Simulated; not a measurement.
Level of theory: DFT PBE, scalar-relativistic, plane waves, PAW. All cells share a 420 eV cutoff and Γ-centred k meshes spaced about 0.3 Å⁻¹ or finer (0.25 for metals, 2π included). No spin polarisation.

These are static total energies at zero pressure.

Compare these two cells of TaGe₃W₂, each relaxed at this level.

A.

```
CELL_PARAMETERS angstrom
3.43572 0.00000 0.00000
0.00000 3.43572 0.00000
0.00000 0.00000 8.45434
ATOMIC_POSITIONS crystal
Ta 0.00000 0.00000 0.00000
Ge 0.00000 0.00000 0.67836
Ge 0.00000 0.00000 0.32164
Ge 0.50000 0.50000 0.50000
W 0.50000 0.50000 0.19248
W 0.50000 0.50000 0.80752
```

B.

```
CELL_PARAMETERS angstrom
2.73454 -4.76574 0.00000
2.73454 4.76574 0.00000
0.00000 0.00000 4.36239
ATOMIC_POSITIONS crystal
Ta 0.50000 0.50000 0.00000
Ge 0.00000 0.00000 0.00000
Ge 0.67256 0.32744 0.50000
Ge 0.32744 0.67256 0.50000
W 0.00000 0.50000 0.00000
W 0.50000 0.00000 0.00000
```

Problem. Which form is favoured at zero pressure, and by what margin per atom?

Solution. B is lower, by 25 meV/atom. A has space group P4/mmm (No. 123), 16.6 Å³/atom and no gap on its mesh; B has space group Cmmm (No. 65), 19.0 Å³/atom and no gap. Counting Ge atoms around Ta and W (those within 1.25 times the shortest such distance or 1.15 times the sum of covalent radii), A has Ta 2, W 5 and B has Ta 6, W 6. The lower one is the more open, so pressure narrows the difference. Even the lower one lies +0.15 eV/atom against the reference forms of the elements (uncorrected), so neither is stable at this level. Both come from trial cells of a structure search, whose lowest cell (P6_3/mcm, 16.3 Å³/atom) lies 31 meV/atom below the lower of the two.

For metals, differences of a few meV/atom aren't resolved. These runs have no spin–orbit coupling, which can matter for Ta and W. Cells relaxed within their symmetry can be saddle points. Some types were kept out of the candidates beforehand, so the set may lack a known form.

Cost: 3 of the runs behind this (PBE cell relaxation; inputs of 6 to 12 atoms) took 49 to 78 s of wall time each, on one thread of Intel Xeon 6975P-C (Granite Rapids). Launch command: `dft run input.yaml --threads 1 --pin off --max-ram 2560MiB --backend cpu --events-out ev --progress --plain --runs-dir out`. The hosts were shared, so the times are rough. The program was a development build.
